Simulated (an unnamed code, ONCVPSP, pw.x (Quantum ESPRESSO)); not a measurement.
From atom to crystal: ONCV potential for boron (B)

* Element: B (Z = 5)
* Generator: ONCVPSP 4.0.1.1 (patched build)
* Type: optimised norm-conserving Vanderbilt (ONCV)
* Functional: PBE
* Relativity: scalar-relativistic
* Frozen core: [He]
* Valence charge: 3
* Reference configuration: 2s2 2p1
* Partial waves: 2s: rc 1.40 bohr, ncon 4, nbas 7, qcut 5.1 1/bohr, 2 projectors, debl 2.7 Ha; 2p: rc 3.55 bohr, ncon 4, nbas 8, qcut 4.1 1/bohr, 3 projectors, debl 3.1 Ha
* Local potential: polynomial inside 1.25 bohr (lpopt 5, dvloc0 0 Ha)
* Core correction: polynomial model core, fcfact 0.7

Atomic tests: cutoffs needed: 11 Ha and 27 Ha (the cutoffs (Ha) at which the residual kinetic energy of the hardest occupied pseudo-wave falls to 1 and 0.1 mHa per electron); ghost test: no bound ghost flagged; GHOST(+) flagged for p at 175.1 eV; largest excitation error: +460 meV (all-electron minus pseudo) for 2s1 2p0, out of 4 test configurations.

Crystal test: bcc B in pw.x 7.5, no spin, 18³ k-points, Fermi–Dirac smearing 0.01 Ry, cutoffs 65/260 Ry. The reference is all-electron LAPW (unnamed code) with the same functional, mesh and smearing; V0 and B0 come from Birch–Murnaghan fits to the pressures at five volumes. Errors are pseudo minus all-electron; Δ is the rms difference of the E(V) curves that follow from these fits, minima aligned, over ±6 % about the mean V0. Mesh and smearing are coarse, so the numbers serve the comparison and aren't converged zero-temperature values; the lattice is a test structure that the element need not adopt.

| V (Å³/atom) | P all-electron (GPa) | P pseudo (GPa) |
| --- | --- | --- |
| 5.869 | 11.78 | 150.73 |
| 6.024 | 4.93 | 162.06 |
| 6.178 | -1.02 | 173.60 |
| 6.332 | -6.17 | 184.48 |
| 6.487 | -10.61 | 194.87 |

All-electron: a0 = 2.308 Å (V0 = 6.15 Å³/atom), B0 = 225.7 GPa.

Pseudopotential: converged, but broken (pressure over 100 GPa off). The pressure does not cross zero within the volumes sampled, so no fit is given. The largest radius (3.55 bohr) exceeds half the bond length (1.89 bohr), so the spheres overlap, which is one possible source of error among others. The free energy does not fall steadily as the cutoff rises, most likely since the density grid, which shrinks with it, is too coarse for the model core; the lower cutoffs are not converged. The pseudo pressure rises with volume over the whole range, a mechanical instability. A pressure error of this size marks a broken potential; the numbers have no physical meaning.

Problem. At the middle volume, how do free energy and pressure move when the wave cutoff is lowered (ecutrho kept at four times it)?

Solution.

```tsv
cutoff (Ry)	shift of F (meV/atom)	shift of P (GPa)
29	-15.4	+0.17
39	-17.5	+2.86
52	-1.8	+0.07
```

The run at the middle volume (195 k-points, 7 iterations) took about 4.8 s on one core of a shared host (Neoverse-V1, 32 threads, 247 GiB, load 26).
